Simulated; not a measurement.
# BaThO3 (perovskite): a single-point run

The task is a single-point run on BaThO3 (perovskite). The structure is shown as the input types it.

Program: an electronic-structure code. Level of theory: Kohn-Sham DFT, with the functional, basis and potentials that each input names. These are calculated values, not measurements.

## Step 1: The system as given

The structure is cubic, space group Pm-3m (No. 221). The conventional cell has a = 4.480 Å, b = 4.480 Å, c = 4.480 Å, α = 90.00°, β = 90.00°, γ = 90.00°. Ba (site symmetry m-3m) is surrounded by 12 O at 3.17 Å. Around Th (site symmetry m-3m) lie 6 O at 2.24 Å. O (site symmetry 4/mmm) is surrounded by 2 Th at 2.24 Å and 4 Ba at 3.17 Å.

As a file:

```cif
data_structure
_symmetry_space_group_name_H-M 'P 1'
_symmetry_Int_Tables_number 1
_cell_length_a 4.4800
_cell_length_b 4.4800
_cell_length_c 4.4800
_cell_angle_alpha 90.000
_cell_angle_beta 90.000
_cell_angle_gamma 90.000
_cell_volume 89.92
loop_
_atom_site_label
_atom_site_type_symbol
_atom_site_fract_x
_atom_site_fract_y
_atom_site_fract_z
_atom_site_occupancy
Ba1 Ba 0.00000 0.00000 0.00000 1
Th1 Th 0.50000 0.50000 0.50000 1
O1 O 0.00000 0.50000 0.50000 1
O2 O 0.50000 0.50000 0.00000 1
O3 O 0.50000 0.00000 0.50000 1
```

## Step 2: Running it

The input, input.yaml:

```yaml
crystal:
  lattice:
    - [4.4800017937, 0.0, 0.0]
    - [0.0, 4.4800017937, 0.0]
    - [0.0, 0.0, 4.4800017937]
  atoms:
    - { symbol: Ba, position: [0.0, 0.0, 0.0] }
    - { symbol: Th, position: [0.5, 0.5, 0.5] }
    - { symbol: O, position: [0.0, 0.5, 0.5] }
    - { symbol: O, position: [0.5, 0.5, 0.0] }
    - { symbol: O, position: [0.5, 0.0, 0.5] }
basis:
  ecutwfc: 420
  ecutrho_ratio: 4
kpoints:
  mp_grid: { grid: [6, 6, 6] }
hamiltonian:
  xc: pbe
  hubbard: { sites: [{ species: Th, l: f, u_eff: -5.0 }] }
scf:
  occupations: { method: gaussian, width: 0.05 }
  max_iter: 80
output:
  forces: true
  stress: true
```

Run with:

```bash
$ dft run input.yaml --threads 8 --pin off --max-ram 12288MiB --backend cpu --events-out ev --progress --plain --runs-dir out
```

The log of the run, cut to the lines that bear on the results:

```text
Warning: RAYON_NUM_THREADS=8 ignored (pool sized by the plan → 8); use --threads N
Ba: projections on atomic orbitals take those of the free atom [Kr 4d10] 5s2 5p6 6s2, of charge +0.00 (hamiltonian.pseudopotentials.projection_atoms); the dataset's partial waves leave at most 9.7e-6 of an orbital's norm unspanned inside its sphere
Th: projections on atomic orbitals take those of the free atom [Xe 4f14 5d10] 5f0 6s2 6p6 6d2 7s2, of charge +0.00 (hamiltonian.pseudopotentials.projection_atoms); the dataset's partial waves leave at most 9.8e-5 of an orbital's norm unspanned inside its sphere
O: projections on atomic orbitals take those of the free atom [He] 2s2 2p4, of charge +0.00 (hamiltonian.pseudopotentials.projection_atoms); the dataset's partial waves leave at most 1.9e-8 of an orbital's norm unspanned inside its sphere
[...]
Pseudopotentials: kind: paw
Pseudopotential: Ba, paw, valence charge 10, recommended cutoff 420 eV (normal), Ba.paw
Pseudopotential: Th, paw, valence charge 12, recommended cutoff 420 eV (normal), Th.paw
Pseudopotential: O, paw, valence charge 6, recommended cutoff 420 eV (normal), O.paw
Functional definition: PBE
[...]
Crystal: 5 atoms, lattice volume = 89.916 Å³
Basis set: ecut = 420 eV, 1791 PW (Γ), exchange–correlation on 60×60×60 points (8 copies of the dense FFT grid, shifted against one another)
Bands: 25, of which v1, the nominal top of the filled ones, is band 20 counted from 1 (19 counted from 0)
Symmetry: 48 space group operations
Space group: Pm-3m (ITA 221), of the structure as read, at distance tolerance 4.5e-5 Å
k-points: 20 of 216
[...]
SCF iter   1: F=—  HF=-20898.420567 eV  |F-HF|=—  |Δ(HF+E_count)|=         —  Δρ=8.83e-2  dr2=9.12e0  ethr=3.10e-3  ⟨swp⟩=6.5  Hψ=2486  notcnv=0
[...]
SCF iter   8: F=-20896.608501 eV  HF=-20896.608501 eV  |F-HF|=1.11e-7  |Δ(HF+E_count)|=   2.96e-6  Δρ=1.21e-5  dr2=9.67e-8  ethr=2.50e-10  ⟨swp⟩=11.2  Hψ=3570  notcnv=0
[...]
SCF converged after 8 iterations
Free energy (F): -20896.608501 eV
[...]
E sigma→0 (E₀):  -20896.608501 eV
Fermi energy:    11.717590 eV
[...]
--- Forces (eV/Å), atoms counted from 1 ---
  atom   1  Ba    -0.00000000     0.00000000     0.00000000
  atom   2  Th     0.00000000     0.00000000    -0.00000000
  atom   3  O      0.00000000     0.00000000    -0.00000000
  atom   4  O      0.00000000    -0.00000000     0.00000000
  atom   5  O      0.00000000    -0.00000000     0.00000000
[...]
--- Stress (GPa, compression-positive) ---
        6.093854       0.000000      -0.000000
        0.000000       6.093854       0.000000
        0.000000       0.000000       6.093854
  P = ⅓ Tr σ = 6.0939 GPa (60.939 kbar)
Occupation matrices written to <dir>
```

Run time: 1.1 s. Hardware: 8 threads of Arm Neoverse V1, shared host; peak memory 0.55 GiB.

## Step 3: A second look at the input

The program finished normally. Convergence says nothing about whether the input makes sense.

The suspect setting: hamiltonian.hubbard.sites is [{species: Th, l: f, u_eff: -5.0}]. A U of this value distorts the shell's occupations and the levels near the Fermi energy.

Run again and compare: delete hamiltonian.hubbard.sites.

## Step 4: A check with that setting changed

Besides the cure, the input differs in scf.max_iter, output requests.

Changes to input.yaml since step 2:

```diff
@@ -18,6 +18,4 @@
   xc: pbe
-  hubbard: { sites: [{ species: Th, l: f, u_eff: -5.0 }] }
 scf:
   occupations: { method: gaussian, width: 0.05 }
-  max_iter: 80
 output:
@@ -25 +23,2 @@
   stress: true
+  eigenvalues: true
```

Run with:

```bash
$ dft run input.yaml --threads 8 --pin off --max-ram 12288MiB --backend cpu --events-out ev --progress --plain --runs-dir out
```

The main lines of its log:

```text
[...]
Basis set: ecut = 420 eV, 1791 PW (Γ), exchange–correlation on 60×60×60 points (8 copies of the dense FFT grid, shifted against one another)
[...]
k-points: 20 of 216
[...]
SCF iter   1: F=—  HF=-20894.215944 eV  |F-HF|=—  |Δ(HF+E_count)|=         —  Δρ=1.71e-3  dr2=7.73e-4  ethr=1.77e-3  ⟨swp⟩=7.0  Hψ=2767  notcnv=0
preconditioner: auto → Resta (q_TF=auto, 2.384 Å⁻¹)  ε∞=4.3  [insulator: Δε(μ)=2.947 eV  Ē_g=12.992 eV  σ=0.050 eV  W_gap=1.00  n_scr=18 (ndim 8)  ℏωp=23.5 eV  f_vac=0.001  D(μ)=0.00/eV (n_scr^D=0)  ε∞_Penn≈4.3]
SCF iter   2: F=—  HF=-20894.217301 eV  |F-HF|=—  |Δ(HF+E_count)|=   1.36e-3  Δρ=1.06e-3  dr2=8.53e-4  ethr=1.93e-6  ⟨swp⟩=2.3  Hψ=1092  notcnv=0
[...]
SCF iter   7: F=—  HF=-20894.217799 eV  |F-HF|=—  |Δ(HF+E_count)|=   1.26e-7  Δρ=1.24e-5  dr2=1.93e-7  ethr=4.27e-9  ⟨swp⟩=2.2  Hψ=723  notcnv=0  defer=3
SCF iter   8: F=-20894.217799 eV  HF=-20894.217799 eV  |F-HF|=3.53e-8  |Δ(HF+E_count)|=   3.89e-8  Δρ=5.73e-6  dr2=4.08e-8  ethr=2.50e-10  ⟨swp⟩=9.1  Hψ=2409  notcnv=0
[...]
SCF converged after 8 iterations
Free energy (F): -20894.217799 eV
[...]
E sigma→0 (E₀):  -20894.217799 eV
Fermi energy:    11.817885 eV
[...]
  P = ⅓ Tr σ = 9.6882 GPa (96.882 kbar)
[...]
```

Run time: 0.7 s. Hardware: 8 threads of Arm Neoverse V1, shared host; peak memory 0.48 GiB.

```tsv
run	ending	energy change	pressure (GPa)	gap (eV)	force (eV/Å)	cycles	time
first try	converged	-478.1 meV/atom (U changed: no physical gain or loss)	6.1	3.00	0.00	8	1.1 s
second try	converged	0	9.7	3.00	0.00	8	0.7 s
```

## Step 5: What came out

| quantity | value |
| --- | --- |
| first try | converged, 8 SCF cycles |
| fault in the input | unphysical U |
| second try | converged, 8 SCF cycles |
| energy (zero set by the potentials) | -20894.2178 eV |
| pressure | 9.69 GPa |
| gap on the mesh | 3.00 eV |
| largest force | 0.000 eV/Å |

Both runs converge, but their results differ; on mending, the pressure goes from 6.1 to 9.7 GPa. Only the second answers the question as it was meant. The gap of the reference lacks spin-orbit coupling, though the cell holds Ba and Th.
